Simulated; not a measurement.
Level of theory: DFT PBE, scalar-relativistic, plane waves, PAW. Cutoff 420 eV, Γ-centred meshes of about 0.25 Å⁻¹ or finer for metals and 0.3 Å⁻¹ for insulators (2π included), Gaussian smearing. No spin polarisation.

A search over trial structures of Sn4H gave this relaxed cell.

```cif
data_structure
_symmetry_space_group_name_H-M 'P-3m1'
_symmetry_Int_Tables_number 164
_cell_length_a 4.7160
_cell_length_b 4.7160
_cell_length_c 16.4883
_cell_angle_alpha 90.000
_cell_angle_beta 90.000
_cell_angle_gamma 120.000
_cell_volume 317.58
loop_
_atom_site_label
_atom_site_type_symbol
_atom_site_symmetry_multiplicity
_atom_site_Wyckoff_symbol
_atom_site_fract_x
_atom_site_fract_y
_atom_site_fract_z
_atom_site_occupancy
Sn1 Sn 2 c 0.00000 0.00000 0.08713 1
Sn2 Sn 2 d 0.66667 0.33333 0.85508 1
Sn3 Sn 2 d 0.66667 0.33333 0.68105 1
Sn4 Sn 2 d 0.66667 0.33333 0.37293 1
H1 H 2 d 0.66667 0.33333 0.47903 1
```

Task: Does it survive phonon and random-displacement tests?

Result: As far as tested, yes. The phonons at Γ show no imaginary mode. (Phonon run: 12×12×4 k mesh, Gaussian smearing of 0.01 eV.) After random moves of the atoms it relaxes back. Other q points weren't tested. The optical modes at Γ run from 24 to 1734 cm⁻¹. Sn on its first site has 4 Sn at 2.87–2.88 Å; Sn on its second site has 4 Sn at 2.87–2.88 Å; around Sn on its third site lie 4 Sn at 2.86–2.87 Å; around H lies 1 Sn at 1.75 Å; 1 more site not described.

Weakly bound directions are ill-defined at this level, which has no dispersion term. Phonons of metals hang on the k mesh and the smearing.

Wall times, where recorded: PBE cell relaxation (10 atoms), 6.5 min on one thread; PBE phonon run, 18 min on 3 threads. They ran on Intel Xeon 6975P-C (Granite Rapids). Launch command of the longer: `dft run input.yaml --threads 3 --pin off --max-ram 7680MiB --backend cpu --events-out ev --progress --plain --runs-dir out`. Each time covers all that its run computed. The hosts were shared, so the times are rough. The program was a development build.
